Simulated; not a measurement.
**Ordered cells of (Mg,Cd)Te on the zincblende lattice**

Small ordered supercells, each relaxed with r2SCAN in a plane-wave code; x is the share of Cd. They stand for particular orderings, not for the random alloy. The cells were built from prototypes, so some may not be known phases; spin polarisation is off.

- MgCdTe2 (R3m, 4 atoms): the symmetry is R3m (No. 160, trigonal); conventional cell a = 4.609 Å, c = 22.510 Å, 34.51 Å³ an atom. Mg is surrounded by 4 Te at 2.80 Å; Cd is surrounded by 4 Te at 2.84 Å; Te is surrounded by 3 Mg at 2.80 Å and 1 Cd at 2.84 Å; Te is surrounded by 1 Mg at 2.80 Å and 3 Cd at 2.84 Å.
- MgCdTe2 (P-4m2, 4 atoms): the symmetry is P-4m2 (No. 115, tetragonal); conventional cell a = 4.613 Å, c = 6.486 Å, 34.50 Å³ an atom. Mg has 4 Te at 2.80 Å; Te has 2 Mg at 2.80 Å and 2 Cd at 2.84 Å; Cd has 4 Te at 2.84 Å.

The end members (d direct, i indirect):
```csv
cell,x,volume (Å³/atom),"gap, PBE (eV)","gap, r2SCAN (eV)","gap, HSE06 (eV)"
MgTe (zincblende),0,33.80,2.42 d (Γ),3.10 d (Γ),3.27 d (Γ)
CdTe (zincblende),1,35.29,0.66 d (Γ),1.16 d (Γ),1.53 d (Γ)
```

(1) Estimate the gaps of MgCdTe2 (P-4m2, 4 atoms), x = 0.500, and set its volume against the straight line.

(2) Estimate the gaps of MgCdTe2 (R3m, 4 atoms), x = 0.500, and set its volume against the straight line.

Answers

(1) 34.50 Å³ an atom (-0.1 % from the straight line); PBE 1.46 d (Γ), r2SCAN 2.00 d (Γ), HSE06 2.31 d (Γ) eV. The HSE06 gap lies 0.08 eV below the line, a bowing of 0.34 eV for this cell.

(2) 34.51 Å³ an atom (-0.1 % from the straight line); PBE 1.31 d (Γ), r2SCAN 1.84 d (Γ), HSE06 2.17 d (Γ) eV. The HSE06 gap lies 0.23 eV below the line, a bowing of 0.91 eV for this cell.

No spin-orbit coupling is included; it can move band edges with weight on the heavy atoms by tenths of an eV.

The meshes of the hybrids are coarse, so their gaps aren't converged to the digits shown.

Timing: 21 timed runs behind this (inputs of 2 to 4 atoms) needed 2.5 s to 3.4 min of wall time each (median 16 s), on 2 to 4 threads of Arm Neoverse V1 or Arm Neoverse V2 (where recorded). Among them: PBE band structure (4 runs), 2.5 to 20 s each; r2SCAN single point (4 runs), 2.5 to 20 s each; PBE relaxation (4 runs), 3.9 to 41 s each; r2SCAN relaxation (4 runs), 6.8 to 76 s each; HSE06 single point (4 runs), 17 s to 3.4 min each. Each time covers all that its run computed. Some hosts were shared, so the times are rough. The program was a development build.
